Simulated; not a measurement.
# What moves the pressure of LuBi?

```xyz
2
Lattice="0.0000 3.1177 3.1177 3.1177 0.0000 3.1177 3.1177 3.1177 0.0000" Properties=species:S:1:pos:R:3 pbc="T T T"
Lu    0.0000    0.0000    0.0000
Bi    3.1177    3.1177    3.1177
```

Atom numbers follow the list: Lu1, Bi2.

The cell was built from the rocksalt type and relaxed in the same program, and has space group Fm-3m; it needn't be a known or the stable phase.

All numbers below come from DFT, PBE, all-electron LAPW, scalar-relativistic.

Settings: a Γ-centred 10×10×10 k mesh, Fermi–Dirac smearing of 0.08 eV, basis error target 0.5 meV/atom, no spin polarisation.

Spin–orbit coupling is off unless a change turns it on.

In this reference run the pressure is 0.0 GPa (positive in compression). Each change below is made alone, on the same k mesh, with fractional coordinates held unless an atom is moved; x, y and z are the Cartesian axes.

Q: Order the changes by the shift of the pressure, most negative first.
A. functional lda
B. functional r2scan
C. volume scaled by 1.03
D. no relativity
E. volume scaled by 0.97
F. spin-orbit coupling on

A: A (-4.7 GPa), C (-1.5 GPa), B (-1.0 GPa), F (-0.4 GPa), E (+1.8 GPa), D (+4.3 GPa).

Run times: 7 timed runs behind this (inputs of 2 atoms) took 17 s to 3.5 min of wall time each (median 26 s), on one thread of Intel Xeon Platinum 8259CL (Skylake/Cascade Lake), where recorded. Some hosts were shared, so the times are rough. The program was a development build.
